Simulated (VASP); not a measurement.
A run of VASP 6.6.1 is set up as follows.

Contents of INCAR:

```
PREC     = Accurate       # precision mode
ENCUT    = 520            # plane-wave cutoff, eV
EDIFF    = 1E-6           # SCF threshold, eV
ISMEAR   = 0              # smearing method
SIGMA    = 0.1            # smearing width, eV
LREAL    = False          # projectors in reciprocal space
LASPH    = True           # aspherical terms in the spheres
NELM     = 150            # most SCF steps
ALGO     = Normal         # electronic algorithm
ISIF     = 2              # what is computed and relaxed
LWAVE    = False          # write WAVECAR
LCHARG   = False          # write CHGCAR
ISPIN    = 2              # spin polarisation
MAGMOM   = 2 2 2          # initial moments
LORBIT   = 11             # projections on sites
LMAXMIX  = 4              # l up to which the mixer works
GGA      = PE             # functional
NBANDS   = 30             # bands
```

KPOINTS

```
Automatic mesh
0
Gamma
  6 6 4
```

POSCAR

```
V
1.0
    3.5032823655      0.0000000000      0.0000000000
   -1.7516411827      3.0339315251      0.0000000000
    0.0000000000      0.0000000000      3.9813192568
V
3
Direct
    0.2170000000      0.0000000000      0.1666666667
    0.0000000000      0.2170000000      0.8333333333
    0.7830000000      0.7830000000      0.5000000000
```

Potentials or basis: VASP PAW PBE potentials, release 64 (V_sv).

Launch:

```sh
$ cat potpaw_PBE.64/V_sv/POTCAR > POTCAR
$ mpirun -np 1 vasp_std > vasp.out
```

Problem. Estimate the band gap on the k mesh.

Solution. None (metal or under the smearing width).

Problem. Estimate the net moment.

Solution. 0.00 μB per cell.

Problem. What does it give for the pressure?

Solution. 32.8 GPa.

Stress tensor (GPa, compression positive):
```
25.10  0.00  0.00
 0.00 25.10  0.00
 0.00  0.00 48.06
```

Caveat: the k mesh is coarse (spacing up to 0.39 Å⁻¹), so the values aren't converged; the pressure on the cell as given is tens of GPa; forces of over 1 eV/Å show positions far from the minimum, so gaps and moduli don't describe the material at rest.

Cost: the PBE single point behind this (3 atoms in its input) took 27 s (wall time) on one MPI rank of Intel Xeon 6975P-C (Granite Rapids). The host was shared, so the time is rough.
